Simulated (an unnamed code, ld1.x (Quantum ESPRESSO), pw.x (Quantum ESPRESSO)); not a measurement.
## From atom to crystal: PAW potential for hydrogen (H)

```
Element                 : H
Generator               : ld1.x (Quantum ESPRESSO) 7.5
Type                    : PAW
Functional              : PBE
Relativity              : scalar-relativistic
Frozen core             : none
Valence charge          : 1
Reference configuration : 1s1
Partial waves           : 1s (bound): rcut 1.05, rcutus 1.30 bohr; 1s channel at 0.15 Ry: rcut 1.05, rcutus 1.30 bohr; 2p channel at 0.45 Ry: rcut 0.80, rcutus 1.00 bohr; 2p channel at 2.2 Ry: rcut 0.80, rcutus 1.00 bohr
Local potential         : all-electron potential smoothed inside 0.85 bohr (lloc = -2)
Core correction         : none
Augmentation charge     : BESSEL, radius 0.60 bohr
```

Crystal test: diamond H in pw.x 7.5, no spin, 15³ k-points, Fermi–Dirac smearing 0.01 Ry, cutoffs 40/460 Ry. The reference is all-electron LAPW (unnamed code) with the same functional, mesh and smearing; V0 and B0 come from Birch–Murnaghan fits to the pressures at five volumes. Errors are pseudo minus all-electron; Δ is the rms difference of the E(V) curves that follow from these fits, minima aligned, over ±6 % about the mean V0. Mesh and smearing are coarse, so the numbers serve the comparison and aren't converged zero-temperature values; the lattice is a test structure that the element need not adopt.

```tsv
V (Å³/atom)	P all-electron (GPa)	P pseudo (GPa)
3.256	4.83	4.88
3.341	2.18	2.23
3.427	-0.21	-0.16
3.513	-2.36	-2.31
3.598	-4.29	-4.25
```

All-electron: a0 = 3.013 Å (V0 = 3.42 Å³/atom), B0 = 91.2 GPa.

Pseudopotential: mean pressure error (GPa): +0.05; a0 (Å): 3.014; a0 error (%): +0.02; B0 error (%): -0.0; Δ (meV/atom): 0.0. The largest radius (1.30 bohr) exceeds half the bond length (1.23 bohr), so the spheres overlap, which is one possible source of error among others.

At the middle volume, how do free energy and pressure move when the wave cutoff is lowered (ecutrho held at 460 Ry)?

```csv
cutoff (Ry),shift of F (meV/atom),shift of P (GPa)
18,+36.4,-4.84
24,+7.8,-1.58
32,+1.0,-0.21
```

The run at the middle volume (120 k-points, 5 iterations) took about 2.5 s on one core of a shared host (Neoverse-V1, 32 threads, 247 GiB, load 52).
